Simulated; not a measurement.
Density of states of a AlTlN2 cell (elements on a zinc blende lattice, relaxed), per eV and atom, broadened by Gaussian smearing of width 0.1 eV and averaged over bins of 0.4 eV, from 8 eV under the Fermi level at most up to where the solved bands end.

Level of theory: DFT PBE, scalar-relativistic, plane waves, PAW.

Plane waves to 420 eV, a k mesh through Γ of 6×6×4 on the computed 20-atom cell and Gaussian smearing (0.10 eV); no spin polarisation.

```
N Al Tl
1.0
     2.39946    2.40115    4.78911
    -2.41932   -2.41802    4.80747
     7.24506   -4.84525    2.39268
N Al Tl
10 5 5
Direct
  0.56660 0.90888 0.56309
  0.48686 0.38680 0.79630
  0.01542 0.90925 0.80387
  0.33371 0.90108 0.03347
  0.77350 0.86061 0.19694
  0.71397 0.34025 0.36390
  0.15333 0.91373 0.40537
  0.09148 0.33868 0.60358
  0.88892 0.34083 0.02819
  0.24035 0.34137 0.20593
  0.20415 0.00264 0.59587
  0.99658 0.99739 0.01295
  0.38859 0.00045 0.21170
  0.80700 0.99940 0.38220
  0.90332 0.49061 0.19809
  0.08547 0.50625 0.81179
  0.60059 0.99469 0.79888
  0.29986 0.50650 0.39700
  0.70883 0.50305 0.57699
  0.49503 0.49954 0.01614
```

```
E − E_F (eV) total N 2p Tl 6s Tl 6p Al 3p
       -6.55  0.054  0.024  0.017  0.004  0.005
       -6.15  0.281  0.124  0.088  0.018  0.021
       -5.75  0.520  0.229  0.173  0.031  0.026
       -5.35  0.442  0.228  0.095  0.021  0.019
       -4.95  0.426  0.240  0.039  0.020  0.023
       -4.55  0.268  0.153  0.018  0.012  0.016
       -4.15  0.136  0.080  0.007  0.005  0.009
       -3.75  0.295  0.188  0.009  0.023  0.040
       -3.35  0.489  0.327  0.013  0.044  0.059
       -2.95  0.578  0.406  0.014  0.046  0.067
       -2.55  0.705  0.522  0.014  0.050  0.077
       -2.15  0.699  0.535  0.012  0.053  0.060
       -1.75  0.706  0.558  0.010  0.064  0.036
       -1.35  0.718  0.586  0.007  0.069  0.019
       -0.95  0.607  0.501  0.005  0.054  0.009
       -0.55  0.389  0.329  0.002  0.028  0.004
       -0.15  0.188  0.162  0.001  0.010  0.001
        0.25  0.001  0.001  0.000  0.000  0.000
        0.65  0.019  0.010  0.003  0.001  0.000
        1.05  0.035  0.018  0.006  0.003  0.001
        1.45  0.083  0.042  0.015  0.008  0.003
        1.85  0.136  0.065  0.027  0.015  0.007
        2.25  0.186  0.082  0.047  0.018  0.008
        2.65  0.250  0.105  0.061  0.028  0.014
        3.05  0.281  0.113  0.071  0.033  0.020
        3.45  0.243  0.083  0.055  0.037  0.027
        3.85  0.198  0.051  0.035  0.035  0.034
```

The columns after the total are the largest Löwdin projections on the valence shells of the potentials, so they needn't add up, and the weight of a shell that a potential lacks goes to other orbitals. The cell has no gap on the mesh.

Spin-orbit coupling is left out, which matters for the bands of heavy elements.

Cost: 2 runs of about 2.1 core-minutes in all (earlier runs that led there not counted), on AMD EPYC 9R45 (Zen 5) (shared hosts).